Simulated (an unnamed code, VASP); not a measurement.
# GeF2 in two plane-wave programs, part 2 of 2

Aim: how closely do two programs agree when they are given the same cell, functional and k mesh? The cell is generated by rule, not measured, and may not be a known phase. The cell is taken from a series of runs on this material, whose earlier steps may have relaxed, scaled, displaced or heated it; both programs get it as it stands.

VASP 6.6.1 and the unnamed code.

So far. Step 2 (VASP: single point, PBE, pair 1): The run ends at a pressure of -0.15 GPa, with forces up to 0.14 eV/Å. Step 3 (unnamed code: single point, PBE, pair 1): The run ends at a pressure of 0.06 GPa, with forces up to 0.16 eV/Å.

The structure was built from a prototype and need not be the compound's stable phase.

### Step 5. The unnamed code: single point, PBE, pair 2

Level of this step: the unnamed code beside VASP: Kohn-Sham DFT, plane waves, PBE (unnamed code).

With cell and atoms fixed, the geometry can't cause a difference; cores, projectors, grids and the points listed under the comparison can.

The cell is taken from a series of runs on this material, whose earlier steps may have relaxed, scaled, displaced or heated it; both programs get it as it stands.

Input file input.yaml:

```yaml
crystal:
  lattice:
    - [-5.2390464767, 0.0, 0.0]
    - [0.0, -5.2390464767, -3.5488479333]
    - [0.0, -5.2390464767, 3.5488479333]
  atoms:
    - { symbol: Ge, position: [-0.0032624, 0.5015968049, 0.496611105] }
    - { symbol: Ge, position: [0.0032624, -0.0015968049, 0.003388895] }
    - { symbol: Ge, position: [0.4967376, 0.9984031951, 0.503388895] }
    - { symbol: Ge, position: [0.5032624, 0.5015968049, -0.003388895] }
    - { symbol: F, position: [0.7062939331, 0.3584649554, 0.3485802945] }
    - { symbol: F, position: [0.6876516079, 0.8385078151, 0.848392476] }
    - { symbol: F, position: [0.2937060669, 0.1415350446, 0.1514197055] }
    - { symbol: F, position: [0.3123483921, 0.6614921849, 0.651607524] }
    - { symbol: F, position: [0.2062939331, 0.1415350446, 0.6514197055] }
    - { symbol: F, position: [0.1876516079, 0.6614921849, 0.151607524] }
    - { symbol: F, position: [0.8123483921, 0.8385078151, 0.348392476] }
    - { symbol: F, position: [0.7937060669, 0.3584649554, 0.8485802945] }
kpoints:
  mp_grid: { grid: [4, 4, 4] }
hamiltonian:
  xc: pbe
scf:
  occupations: { method: gaussian, width: 0.02 }
output:
  forces: true
  stress: true
  eigenvalues: true
```

On the command line:

```console
$ dft run input.yaml --threads 8 --pin off --max-ram 14336MiB --backend cpu --events-out ev --progress --plain --runs-dir out
```

Numbers of over 12 decimals in the logs are rounded to 6 here.

What it wrote:

```text
[...]
Crystal: 12 atoms, lattice volume = 194.815 Å³
Basis set: ecut = 420 eV, 3815 PW (Γ), exchange–correlation on 72×90×90 points (8 copies of the dense FFT grid, shifted against one another)
Bands: 68, of which v1, the nominal top of the filled ones, is band 56 counted from 1 (55 counted from 0)
Symmetry: 4 space group operations
[...]
k-points: 30 of 64
[...]
k-point 0: bands = [... 52 lower, 0.7873, 3.1388, 3.1703, 3.5601, 6.7033, 6.7085, 7.1377, 7.1590, ... 5 higher]
  k-point 1: bands = [... 52 lower, 0.7573, 2.7565, 3.2101, 3.5057, 7.0701, 7.0912, 7.4502, 7.5193, ... 5 higher]
  k-point 2: bands = [... 52 lower, 1.7964, 1.7964, 3.3688, 3.3688, 7.7423, 7.7423, 7.9550, 7.9550, ... 5 higher]
  k-point 29: bands = [... 52 lower, 2.2095, 2.2095, 3.1598, 3.1598, 6.8863, 6.8863, 7.1512, 7.1512, ... 5 higher]
[key lines of the parts left out:]
SCF converged after 8 iterations
Free energy (F): -23648.096403 eV
Fermi energy:    5.183477 eV
P = ⅓ Tr σ = 0.2644 GPa (2.644 kbar)
```

Run time: 3 s. Hardware: 8 threads of Arm Neoverse V2, shared host; peak memory 0.97 GiB.

The run ends at a pressure of 0.26 GPa, with forces up to 0.30 eV/Å.

### Step 6. VASP: single point, PBE, pair 2

The same cell, functional, mesh and smearing now go to VASP, with its own data sets.

Input file INCAR:

```
SYSTEM = GeF2
PREC = Accurate
ENCUT = 600
EDIFF = 1E-06
NELM = 120
ISMEAR = 0
SIGMA = 0.02
LREAL = .FALSE.
ALGO = Normal
GGA = PE
NBANDS = 69
LORBIT = 11
LWAVE = .FALSE.
LCHARG = .FALSE.
ISIF = 2
LASPH = .TRUE.
GGA_COMPAT = .FALSE.
EFERMI = MIDGAP
KPAR = 2
```

Input file POSCAR:

```
GeF2
1.0
   -5.2390464767      0.0000000000      0.0000000000
    0.0000000000     -5.2390464767     -3.5488479333
    0.0000000000     -5.2390464767      3.5488479333
Ge F
4 8
Direct
    0.9967376000      0.5015968049      0.4966111050
    0.0032624000      0.9984031951      0.0033888950
    0.4967376000      0.9984031951      0.5033888950
    0.5032624000      0.5015968049      0.9966111050
    0.7062939331      0.3584649554      0.3485802945
    0.6876516079      0.8385078151      0.8483924760
    0.2937060669      0.1415350446      0.1514197055
    0.3123483921      0.6614921849      0.6516075240
    0.2062939331      0.1415350446      0.6514197055
    0.1876516079      0.6614921849      0.1516075240
    0.8123483921      0.8385078151      0.3483924760
    0.7937060669      0.3584649554      0.8485802945
```

Input file KPOINTS:

```
Automatic mesh
0
Gamma
4 4 4
0 0 0
```

The projector-augmented-wave data sets are Ge_d and F (PBE family, release 64).

On the command line:

```console
$ mpirun -np 2 vasp_std
```

What it wrote:

```text
[... set-up lines as in an earlier step ...]
 entering main loop
       N       E                     dE             d eps       ncg     rms          rms(c)
DAV:   1     0.199455239177E+04    0.19946E+04   -0.54342E+04  5957   0.398E+03
DAV:   2     0.427661737851E+03   -0.15669E+04   -0.14588E+04  4324   0.128E+03
DAV:   3    -0.865252710425E+01   -0.43631E+03   -0.41232E+03  4594   0.321E+02
DAV:   4    -0.606740239859E+02   -0.52021E+02   -0.50949E+02  4808   0.124E+02
[...]
DAV:  12    -0.561803145551E+02   -0.83152E-05   -0.70919E-05  5248   0.659E-02    0.187E-02
DAV:  13    -0.561803130682E+02    0.14869E-05   -0.11258E-05  4295   0.308E-02    0.495E-03
DAV:  14    -0.561803131433E+02   -0.75097E-07   -0.41007E-06  3862   0.113E-02
   1 F= -.56180313E+02 E0= -.56180313E+02  d E =0.000000E+00
```

OUTCAR, selected parts (step 6):

```text
  Total        0.1478375      0.1066814     -0.0283494      0.0000000      0.0850527      0.0000000
  in kB        1.2158312      0.8773591     -0.2331484      0.0000000      0.6994820      0.0000000
  external PRESSURE =       0.6200140 kB  Pullay stress =       0.0000000 kB

 POSITION                                       TOTAL-FORCE (eV/Angst)
 -----------------------------------------------------------------------------------
     -5.22195     -5.22966     -0.01769         0.172226      0.098875     -0.181835
     -0.01709     -5.24844     -3.53115        -0.172226     -0.098875      0.181835
     -2.60243     -7.86796     -1.75673         0.172226     -0.098875      0.181835
     -2.63662     -7.84918      1.75673        -0.172226      0.098875     -0.181835
     -3.70031     -3.70424     -0.03508        -0.152814     -0.165371     -0.103661
     -3.60264     -8.83775      0.03508         0.107307      0.119124      0.103356
     -1.53874     -1.53480      0.03508         0.152814      0.165371      0.103661
     -1.63641     -6.87939     -0.03508        -0.107307     -0.119124     -0.103356
     -1.08078     -4.15433      1.80950        -0.152814      0.165371      0.103661
     -0.98312     -4.25987     -1.80950         0.107307     -0.119124     -0.103356
     -4.25593     -6.21823     -1.73934        -0.107307      0.119124      0.103356
     -4.15826     -6.32377      1.73934         0.152814     -0.165371     -0.103661
 -----------------------------------------------------------------------------------
    total drift:                                0.000000     -0.000000     -0.000000

  FREE ENERGIE OF THE ION-ELECTRON SYSTEM (eV)
  ---------------------------------------------------
  free  energy   TOTEN  =       -56.1803131433 eV

  energy  without entropy=      -56.1803131433  energy(sigma->0) =      -56.18031314

[... 2 parts as in an earlier step ...]

[... 1 further part left out ...]
[key lines of the parts left out:]
E-fermi :   2.4634
```

The run ends at a pressure of 0.06 GPa, with forces up to 0.27 eV/Å.

### Step 7. Side by side

The two programs side by side:

| quantity | unnamed code | VASP | difference |
| --- | --- | --- | --- |
| pressure (GPa) | 0.26 | 0.06 | +0.20 |
| gap on the k mesh (eV) | 3.040 | 3.030 | +0.010 |

Forces on 7 of the 12 atoms, those with the largest forces and the largest differences (eV/Å; atoms numbered as in POSCAR):

| atom | unnamed code x, y, z | VASP x, y, z |
| --- | --- | --- |
| Ge1 | 0.194, 0.110, -0.207 | 0.172, 0.099, -0.182 |
| Ge2 | -0.194, -0.110, 0.207 | -0.172, -0.099, 0.182 |
| Ge3 | 0.194, -0.110, 0.207 | 0.172, -0.099, 0.182 |
| Ge4 | -0.194, 0.110, -0.207 | -0.172, 0.099, -0.182 |
| F5 | -0.169, -0.181, -0.107 | -0.153, -0.165, -0.104 |
| F7 | 0.169, 0.181, 0.107 | 0.153, 0.165, 0.104 |
| F12 | 0.169, -0.181, -0.107 | 0.153, -0.165, -0.104 |

The forces differ by 16 meV/Å r.m.s., which is 11.4 % of the r.m.s. force of 0.138 eV/Å (both taken over all components). A gap on the mesh is an upper bound, since the band edges may lie between its points.

### Step 8. VASP: single point, PBE, pair 3

With cell and atoms fixed, the geometry can't cause a difference; cores, projectors, grids and the points listed under the comparison can.

INCAR is that of step 6.

Input file POSCAR:

```
GeF2
1.0
   -5.2390464767      0.0000000000      0.0000000000
    0.0000000000     -5.2390464767     -3.5488479333
    0.0000000000     -5.2390464767      3.5488479333
Ge F
4 8
Direct
    0.9942908000      0.5027944086      0.4940694337
    0.0057092000      0.9972055914      0.0059305663
    0.4942908000      0.9972055914      0.5059305663
    0.5057092000      0.5027944086      0.9940694337
    0.7132848051      0.3659488830      0.3486507264
    0.6806607359      0.8310238875      0.8483220441
    0.2867151949      0.1340511170      0.1513492736
    0.3193392641      0.6689761125      0.6516779559
    0.2132848051      0.1340511170      0.6513492736
    0.1806607359      0.6689761125      0.1516779559
    0.8193392641      0.8310238875      0.3483220441
    0.7867151949      0.3659488830      0.8486507264
```

KPOINTS is that of step 6.

On the command line:

```console
$ mpirun -np 2 vasp_std
```

What it wrote:

```text
[... set-up lines as in an earlier step ...]
 entering main loop
       N       E                     dE             d eps       ncg     rms          rms(c)
DAV:   1     0.199882080400E+04    0.19988E+04   -0.54201E+04  5892   0.399E+03
DAV:   2     0.419969249008E+03   -0.15789E+04   -0.14624E+04  4372   0.127E+03
DAV:   3    -0.105869611639E+02   -0.43056E+03   -0.40752E+03  4637   0.321E+02
DAV:   4    -0.607618754513E+02   -0.50175E+02   -0.49290E+02  4787   0.123E+02
[...]
DAV:  11    -0.563366479910E+02   -0.34319E-03   -0.66098E-04  4806   0.158E-01    0.215E-02
DAV:  12    -0.563366570962E+02   -0.91052E-05   -0.60474E-05  5621   0.682E-02    0.168E-02
DAV:  13    -0.563366567553E+02    0.34092E-06   -0.92307E-06  4487   0.295E-02
   1 F= -.56336657E+02 E0= -.56336657E+02  d E =0.000000E+00
```

OUTCAR, selected parts (step 8):

```text
  Total        1.0716530      0.9527323      0.4178886      0.0000000      0.2744552      0.0000000
  in kB        8.8133880      7.8353715      3.4367602      0.0000000      2.2571488      0.0000000
  external PRESSURE =       6.6951732 kB  Pullay stress =       0.0000000 kB

 POSITION                                       TOTAL-FORCE (eV/Angst)
 -----------------------------------------------------------------------------------
     -5.20914     -5.22262     -0.03096         0.231184      0.148403     -0.268187
     -0.02991     -5.25548     -3.51788        -0.231184     -0.148403      0.268187
     -2.58961     -7.87500     -1.74346         0.231184     -0.148403      0.268187
     -2.64943     -7.84214      1.74346        -0.231184      0.148403     -0.268187
     -3.73693     -3.74382     -0.06139        -0.240806     -0.260185     -0.163728
     -3.56601     -8.79817      0.06139         0.110991      0.129427      0.155417
     -1.50211     -1.49523      0.06139         0.240806      0.260185      0.163728
     -1.67303     -6.91897     -0.06139        -0.110991     -0.129427     -0.155417
     -1.11741     -4.11475      1.83581        -0.240806      0.260185      0.163728
     -0.94649     -4.29944     -1.83581         0.110991     -0.129427     -0.155417
     -4.29256     -6.17865     -1.71304        -0.110991      0.129427      0.155417
     -4.12164     -6.36334      1.71304         0.240806     -0.260185     -0.163728
 -----------------------------------------------------------------------------------
    total drift:                               -0.000000      0.000000      0.000000

  FREE ENERGIE OF THE ION-ELECTRON SYSTEM (eV)
  ---------------------------------------------------
  free  energy   TOTEN  =       -56.3366567553 eV

  energy  without entropy=      -56.3366567553  energy(sigma->0) =      -56.33665676

[... 2 parts as in an earlier step ...]

[... 1 further part left out ...]
[key lines of the parts left out:]
E-fermi :   2.4730
```

The run ends at a pressure of 0.67 GPa, with forces up to 0.39 eV/Å.

### Step 9. The unnamed code: single point, PBE, pair 3

The same cell, functional, mesh and smearing now go to the unnamed code, which takes its cutoff from its data sets.

The cell is taken from a series of runs on this material, whose earlier steps may have relaxed, scaled, displaced or heated it; both programs get it as it stands.

Input file input.yaml:

```yaml
crystal:
  lattice:
    - [-5.2390464767, 0.0, 0.0]
    - [0.0, -5.2390464767, -3.5488479333]
    - [0.0, -5.2390464767, 3.5488479333]
  atoms:
    - { symbol: Ge, position: [-0.0057092, 0.5027944086, 0.4940694337] }
    - { symbol: Ge, position: [0.0057092, -0.0027944086, 0.0059305663] }
    - { symbol: Ge, position: [0.4942908, 0.9972055914, 0.5059305663] }
    - { symbol: Ge, position: [0.5057092, 0.5027944086, -0.0059305663] }
    - { symbol: F, position: [0.7132848051, 0.365948883, 0.3486507264] }
    - { symbol: F, position: [0.6806607359, 0.8310238875, 0.8483220441] }
    - { symbol: F, position: [0.2867151949, 0.134051117, 0.1513492736] }
    - { symbol: F, position: [0.3193392641, 0.6689761125, 0.6516779559] }
    - { symbol: F, position: [0.2132848051, 0.134051117, 0.6513492736] }
    - { symbol: F, position: [0.1806607359, 0.6689761125, 0.1516779559] }
    - { symbol: F, position: [0.8193392641, 0.8310238875, 0.3483220441] }
    - { symbol: F, position: [0.7867151949, 0.365948883, 0.8486507264] }
kpoints:
  mp_grid: { grid: [4, 4, 4] }
hamiltonian:
  xc: pbe
scf:
  occupations: { method: gaussian, width: 0.02 }
output:
  forces: true
  stress: true
  eigenvalues: true
```

On the command line:

```console
$ dft run input.yaml --threads 8 --pin off --max-ram 14336MiB --backend cpu --events-out ev --progress --plain --runs-dir out
```

What it wrote:

```text
[...]
Crystal: 12 atoms, lattice volume = 194.815 Å³
Basis set: ecut = 420 eV, 3815 PW (Γ), exchange–correlation on 72×90×90 points (8 copies of the dense FFT grid, shifted against one another)
Bands: 68, of which v1, the nominal top of the filled ones, is band 56 counted from 1 (55 counted from 0)
Symmetry: 4 space group operations
[...]
k-points: 30 of 64
[...]
k-point 0: bands = [... 52 lower, 0.7353, 3.1019, 3.1951, 3.5132, 6.7488, 6.7611, 7.2293, 7.2872, ... 5 higher]
  k-point 1: bands = [... 52 lower, 0.7358, 2.7758, 3.1693, 3.4551, 7.1113, 7.1443, 7.5947, 7.6082, ... 5 higher]
  k-point 2: bands = [... 52 lower, 1.8057, 1.8057, 3.3189, 3.3189, 7.7806, 7.7806, 8.0905, 8.0905, ... 5 higher]
  k-point 29: bands = [... 52 lower, 2.1737, 2.1737, 3.1638, 3.1638, 6.9205, 6.9205, 7.2681, 7.2681, ... 5 higher]
[key lines of the parts left out:]
SCF converged after 8 iterations
Free energy (F): -23648.270463 eV
Fermi energy:    5.191599 eV
P = ⅓ Tr σ = 0.8587 GPa (8.587 kbar)
```

The job ended after 3 s (8 threads of Arm Neoverse V2, shared host; peak memory 0.98 GiB).

The run ends at a pressure of 0.86 GPa, with forces up to 0.44 eV/Å.

### Step 10. Differences

The two programs side by side:

| quantity | unnamed code | VASP | difference |
| --- | --- | --- | --- |
| pressure (GPa) | 0.86 | 0.67 | +0.19 |
| gap on the k mesh (eV) | 3.114 | 3.103 | +0.012 |

Forces on 7 of the 12 atoms, those with the largest forces and the largest differences (eV/Å; atoms numbered as in POSCAR):

| atom | unnamed code x, y, z | VASP x, y, z |
| --- | --- | --- |
| Ge1 | 0.271, 0.167, -0.311 | 0.231, 0.148, -0.268 |
| Ge2 | -0.271, -0.167, 0.311 | -0.231, -0.148, 0.268 |
| Ge3 | 0.271, -0.167, 0.311 | 0.231, -0.148, 0.268 |
| Ge4 | -0.271, 0.167, -0.311 | -0.231, 0.148, -0.268 |
| F5 | -0.270, -0.289, -0.168 | -0.241, -0.260, -0.164 |
| F7 | 0.270, 0.289, 0.168 | 0.241, 0.260, 0.164 |
| F12 | 0.270, -0.289, -0.168 | 0.241, -0.260, -0.164 |

The forces differ by 27 meV/Å r.m.s., which is 13.7 % of the r.m.s. force of 0.198 eV/Å (both taken over all components). A gap on the mesh is an upper bound, since the band edges may lie between its points.

### Step 11. Results

```
r.m.s. force difference (single point, PBE, pair 1) : 7.9 meV/Å
r.m.s. force difference (single point, PBE, pair 2) : 16 meV/Å
r.m.s. force difference (single point, PBE, pair 3) : 27 meV/Å
```

What this shows: The r.m.s. force difference is 27 meV/Å (single point, PBE, pair 3), beyond the 12 meV/Å picked in this series as the mark of a large difference. What causes the difference of the single point, PBE, pair 2 pair stays open here. What causes the difference of the single point, PBE, pair 3 pair stays open here. 5 further pairs of this series are not shown here. How closely two codes agree says nothing of how well the functional describes the real material.

[Lines on the potential files, build, host, timing and source positions are cut from VASP's logs without a mark.]

[Logs are printed without paths, hosts, clocks, repeated set-up lines and the standing remarks that a program may print on its own settings, such as how far it seeks lower states.]

[Hosts, paths, dates, database ids (printed as entryN), source tags and the programs' standing remarks are cut or masked in the printed files.]

[VASP runs that did not converge can be left out without a line of their own.]
